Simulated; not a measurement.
**Calculated with an electronic-structure code: P₂W, settings compared**

Run with:

```bash
dft run input.yaml --threads 1 --pin off --max-ram 2560MiB --backend cpu --events-out ev --progress --plain --runs-dir out
```

input.yaml:

```yaml
crystal:
  lattice:
    - [5.03038, 0.0, 0.0]
    - [0.049773, 3.228783, 0.0]
    - [0.0, 0.0, 15.182547]
  atoms:
    - { symbol: P, position: [0.87175, 0.858904, 0.317602] }
    - { symbol: P, position: [0.376101, 0.849739, 0.21413] }
    - { symbol: P, position: [0.199109, 0.356296, 0.041882] }
    - { symbol: P, position: [0.694741, 0.853509, 0.1143] }
    - { symbol: W, position: [0.001458, 0.359645, 0.196291] }
    - { symbol: W, position: [0.49418, 0.37167, 0.333171], spin: 1.6 }
kpoints:
  mp_grid: { grid: [4, 6, 1], shift: [0.0, 0.0, 0.0] }
magnetization:
  spin_polarized: true
scf:
  occupations: { method: fermi_dirac }
hamiltonian:
  pseudopotentials: { kind: paw }
  xc: pbe
  hubbard:
    projectors: all-electron-ortho-atomic
    sites: [{ species: W, l: d, u_eff: 3.51 }]
basis:
  ecutwfc: 420
output:
  forces: true
  stress: true
  eigenvalues: true
```

Origin of the cell: a slab in vacuum, so it need not be a known compound.

The smearing width isn't typed, so it takes its default of 0.1 eV.

Output of this run (shortened):

```
P: projections on atomic orbitals take those of the free atom [Ne] 3s2 3p3, of charge +0.00 (hamiltonian.pseudopotentials.projection_atoms); the dataset's partial waves leave at most 1.0e-7 o […]
W: projections on atomic orbitals take those of the free atom [Kr 4d10 4f14] 5s2 5p6 5d4 6s2, of charge +0.00 (hamiltonian.pseudopotentials.projection_atoms); the dataset's partial waves leav […]
Pseudopotentials: kind: paw
Pseudopotential: P, paw, valence charge 5, recommended cutoff 420 eV (normal), P.paw
Pseudopotential: W, paw, valence charge 14, recommended cutoff 420 eV (normal), W.paw
Functional definition: PBE
  exchange = pbe_x(kappa = kappa, mu = beta*pi^2/3)
  correlation = pbe_c(beta = beta)
Crystal: 6 atoms, lattice volume = 246.595 Å³
Basis set: ecut = 420 eV, 4839 PW (Γ), exchange–correlation on 72×48×216 points (8 copies of the dense FFT grid, shifted against one another)
Bands: 31, of which v1, the nominal top of the filled ones, is band 24 counted from 1 (23 counted from 0)
Symmetry: 1 space group operations
[… 8 lines left out …]
Initial density: superposition of atomic densities (neutral atoms: chi_scale 0, normalization atom)
Starting moments: Σ|m| = 1.6 μB on 1 of 6 sites
Functional: x = pbe(κ = 0.804, μ = 0.219515), c = pbe(β = 0.066725)
SCF iter   1: F=—  HF=-23781.571855 eV  Δρ=2.25e-2  dr2=9.62e0  dr2_m=3.03e-1  M=1.219 μB ∫|m|=1.684 μB
SCF iter   2: F=—  HF=-23780.993266 eV  Δρ=1.36e-2  dr2=3.71e0  dr2_m=1.35e-1  M=1.302 μB ∫|m|=1.856 μB
SCF iter   3: F=—  HF=-23781.612625 eV  Δρ=1.55e-2  dr2=2.19e1  dr2_m=8.32e-2  M=1.422 μB ∫|m|=2.062 μB
SCF iter   4: F=—  HF=-23780.922889 eV  Δρ=9.30e-3  dr2=7.43e0  dr2_m=4.62e-2  M=1.593 μB ∫|m|=2.114 μB
SCF iter   5: F=—  HF=-23780.871653 eV  Δρ=5.39e-3  dr2=1.27e0  dr2_m=1.10e-2  M=1.627 μB ∫|m|=2.368 μB
[… 27 lines left out …]
SCF iter  33: F=—  HF=-23781.012619 eV  Δρ=4.28e-6  dr2=4.89e-7  dr2_m=2.47e-8  M=2.169 μB ∫|m|=3.469 μB
SCF iter  34: F=-23781.012620 eV  HF=-23781.012620 eV  Δρ=2.60e-6  dr2=4.17e-8  dr2_m=1.10e-8  M=2.169 μB ∫|m|=3.469 μB
SCF iter  35: F=-23781.012620 eV  HF=-23781.012620 eV  Δρ=2.01e-6  dr2=8.97e-8  dr2_m=6.35e-9  M=2.168 μB ∫|m|=3.469 μB
SCF iter  36: F=-23781.012620 eV  HF=-23781.012620 eV  Δρ=1.58e-6  dr2=6.38e-8  dr2_m=3.81e-9  M=2.168 μB ∫|m|=3.469 μB
SCF iter  37: F=-23781.012620 eV  HF=-23781.012620 eV  Δρ=9.13e-7  dr2=5.96e-9  dr2_m=1.44e-9  M=2.168 μB ∫|m|=3.469 μB
SCF 1 converged in 37 iterations: F = -23781.012620 eV  dr2 = 5.96e-9
SCF converged after 37 iterations
Magnetization: 2.1683 μB (25.0841 up, 22.9159 down)
Absolute magnetization: 3.4791 μB (∫|ρ↑−ρ↓|, with the PAW one-centre terms)
Spin contamination: 0.6462 ħ² per cell (⟨S²⟩ above its minimum at these occupations)
Per-site moments (μB) at R_I (Å): [(-0.120484, 1.029671), (-0.067054, 0.910050), (-0.015111, 1.050392), (-0.007163, 0.910050), (-0.178858, 1.028905), (1.612646, 1.008244)]
Free energy (F): -23781.012620 eV
Harris-Foulkes:  -23781.012620 eV  (|F-HF|=1.14e-9)
Internal energy: -23780.895034 eV  (E = F + TS)
E sigma→0 (E₀):  -23780.953827 eV
Entropy (-TS):   -0.117585 eV (-19.598 meV/atom)
Fermi energy:    2.396964 eV
--- Per-component energies (eV) ---
  E_band       = -798.139676
  E_kinetic    = 1175.254624
  E_local      = -16005.444447  (includes V_loc(G=0)·N_el)
  E_nonlocal   = 138.283348
  E_hartree    = 7445.995261
  E_xc         = -774.403357
  E_vxc        = -713.561019  (∫ρ·V_xc dr)
  E_hubbard    = 7.210849  (on-site DFT+U / exact-exchange correction)
  E_vhub       = -3.085148  (the Hubbard potential's part of the band-sum identity)
  E_paw        = -19403.201473  (= ΣΔE_a)
  E_vpaw       = -281.583438  (= ΣTr[D̂ρ^β])
  E_aug_tail   = -0.000101  (compensation charges beyond the density's cutoff)
  E_ewald      = 3635.410261
  E_smearing   = -0.117585  (= −TS)
[… 5 lines left out …]
  atom   3  P     -0.236851     0.013609     1.368096
  atom   4  P      0.109914     0.187519    -0.087349
  atom   5  W     -0.089108    -0.280820    -0.697285
  atom   6  W      0.198685    -0.242763    -1.143660
  max |Σ_I F_I| component: 2.07e-5 eV/Å
--- Stress (GPa, compression-positive) ---
       -2.740886      -0.207621       0.996921
       -0.207621      -2.776994      -0.411691
        0.996921      -0.411691      -2.447407
  P = ⅓ Tr σ = -2.6551 GPa (-26.551 kbar)
Occupation matrices written to <dir>
```

The same input was run again with these changes:

1. `basis.xc_grid` default → 2
2. `hamiltonian.hubbard` { projectors: all-electron-ortho-atomic, sites: [{ species: W, l: d, u_eff: 3.51 }] } → { sites: [{ species: W, l: d, u_eff: 4.0 }], double_counting: fll }
3. `scf.occupations.method` fermi_dirac → tetrahedron; `scf.lower_state_search` default → "off"
4. `basis.ecutwfc` 420 → "800 eV"; `scf.eigensolver.kind` default → davidson

| run | end | SCF iterations | P (GPa) | max force component (eV/Å) | moment (μB) | ΔE(σ→0) (meV/atom) |
| --- | --- | --- | --- | --- | --- | --- |
| base | converged | 37 | -2.66 | 1.368 | 2.17 | 0 |
| 1 | converged | 37 | -2.66 | 1.368 | 2.17 | 0.00 |
| 2 | converged | 33 | -2.13 | 1.291 | 2.26 | – |
| 3 | converged | 43 | -2.69 | 1.444 | 2.23 | 0.04 |
| 4 | converged | 37 | -2.66 | 1.368 | 2.17 | -0.69 |

Energies are compared only where functional, datasets, charge and starting cell are the same.

Caveats of the base run: no dipole correction across the slab; no spin-orbit coupling, though heavy elements are present; one start, so the magnetic state may not be the lowest; stress and pressure are means over slab and vacuum; the k mesh is coarse if the cell is a metal.

Run 3: forces and stress under tetrahedra may miss the slope of the energy.

The base run ran for 63 s on 1 thread of Intel(R) Xeon(R) Platinum 8259CL CPU @ 2.50GHz (Skylake/Cascade Lake) (shared host), peak memory 0.63 GiB, from the program's own first density.
